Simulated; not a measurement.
# TaF5 (P-4) at 3 levels of theory

One geometry, relaxed with PBE; plane waves with PAW potentials, scalar-relativistic. No spin polarisation. Gaps are the least over mesh and band path; pressure is positive in compression.

```
Ta F
1.0
     5.81772    0.00000    0.00000
     0.00000    5.81772    0.00000
     0.00000    0.00000    4.12224
Ta F
1 5
Direct
  0.00000 0.00000 0.00000
  0.83944 0.27239 0.91262
  0.16056 0.72761 0.91262
  0.27239 0.16056 0.08738
  0.72761 0.83944 0.08738
  0.00000 0.00000 0.50000
```

| level | cutoff (eV) | k mesh | gap (eV) | pressure (GPa) |
| --- | --- | --- | --- | --- |
| PBE | 420 | 4×4×6 | 5.85 | 0.0 |

Task: What comes out on the same cell with r2SCAN, LDA?

Result:
```
 level  cutoff (eV)  k mesh  gap (eV)  pressure (GPa)
r2SCAN          500   4×4×6      6.36            -2.3
   LDA          420   4×4×6      5.72            -4.0
```

Spin-orbit coupling matters for the bands of heavy elements and is left out. The cell holds layers, chains or molecules and no dispersion correction was added, so their binding is poorly described.

It was reached by relaxing an invented guess, and it needn't be the stable form of this composition.

Wall time of the runs with 6 atoms in the input, where recorded: PBE cell relaxation, 6.8 s; LDA single point, 35 s; PBE single point, 44 s; r2SCAN single point, 53 s. They ran on 4 threads of Intel Xeon Platinum 8259CL (Skylake/Cascade Lake). The times give a sense of scale, and aren't a controlled comparison. The hosts were shared with other jobs. The program was a development build.
